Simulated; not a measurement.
The calculation used an electronic-structure code, DFT PBE, scalar-relativistic, plane waves, PAW. All cells share a 420 eV cutoff and Γ-centred k meshes spaced about 0.3 Å⁻¹ or finer (0.25 for metals, 2π included). No spin polarisation.

Relaxed structures of BaYb2NbRh3, with energies over the first row. Coordination counts all near atoms (those within 1.25 times the shortest distance at each site; a plus sign parts nearer from farther groups; a slash parts the counts of unlike sites).

| # | form | sites | V (Å³/atom) | coordination | ΔE (meV/atom) |
| --- | --- | --- | --- | --- | --- |
| 1 | P4mm | Ba 1a; Yb 2c; Nb 1a; Rh 1b, 2c | 25.5 | Ba 4+1, Yb 8, Nb 4+4, Rh 10/12 | 0 |
| 2 | R-3m | Ba 3b; Yb 6c; Nb 3a; Rh 9e | 22.1 | Ba 12, Yb 3+4, Nb 6+2, Rh 8+2 | 2 |
| 3 | P4/mmm | Ba 1a; Yb 2e; Nb 1c; Rh 2f, 1d | 24.2 | Ba 4, Yb 4, Nb 6, Rh 6 | 35 |
| 4 | P4/mmm | Ba 1b; Yb 2h; Nb 1c; Rh 2g, 1d | 23.3 | Ba 4, Yb 6+4, Nb 10, Rh 4+2/9 | 95 |
| 5 | P4mm | Ba 1b; Yb 2c; Nb 1a; Rh 2c, 1b | 29.3 | Ba 5+4, Yb 3, Nb 4, Rh 2+3/8 | 140 |

A further structure, relaxed alike:

```
CELL_PARAMETERS angstrom
3.82079 0.00000 0.00000
0.00000 3.82079 0.00000
0.00000 0.00000 11.66136
ATOMIC_POSITIONS crystal
Ba 0.50000 0.50000 0.00000
Yb 0.50000 0.50000 0.72041
Yb 0.50000 0.50000 0.27959
Nb 0.00000 0.00000 0.50000
Rh 0.00000 0.00000 0.26040
Rh 0.00000 0.00000 0.73960
Rh 0.50000 0.50000 0.50000
```

Task: Where does it fall in the ranking, and at what energy?

Result: It falls between rows 3 and 4, 59 meV/atom above row 1, with space group P4/mmm (No. 123) and 24.3 Å³/atom. Counting all near atoms, this cell has Ba 2+12, Yb 5, Nb 6, Rh 5/6 and row 1 has Ba 4+1, Yb 8, Nb 4+4, Rh 10/12. Ba is surrounded by 2 Yb at 3.26 Å, 4 Ba at 3.82 Å and 8 Rh at 4.06 Å; around Yb lie 5 Rh at 2.57–2.71 Å, 1 Ba at 3.26 Å, 4 Nb at 3.73 Å and 4 Yb at 3.82 Å; Nb has 6 Rh at 2.70–2.79 Å and 8 Yb at 3.73 Å; around Rh on a site of symmetry 4mm lie 4 Yb at 2.71 Å, 1 Nb at 2.79 Å, 8 Rh at 3.82–3.89 Å and 4 Ba at 4.06 Å; 1 more site not described.

The k mesh leaves some 4 meV/atom of noise in the energy of each metallic cell. The 4f shell of Yb is treated without a Hubbard U. Trial moments fell under 0.15 μB along the way in P4/mmm and P4mm; another start might hold them. With atoms moved at random, row 1 came back. Row 2, row 3, row 4, row 5 and the further cell had no clear such test and can be saddle points.

Wall-clock times with 7 atoms in the input, where recorded: PBE single point (3 runs), 68 s to 1.9 min each; PBE cell relaxation (6 runs), 93 s to 8.1 min each. They ran on one thread of Arm Neoverse V2. Launch command: `dft run input.yaml --threads 1 --pin off --max-ram 2560MiB --backend cpu --events-out ev --progress --plain --runs-dir out`. This isn't a like-for-like benchmark. The hosts were shared, and the program was a development build.
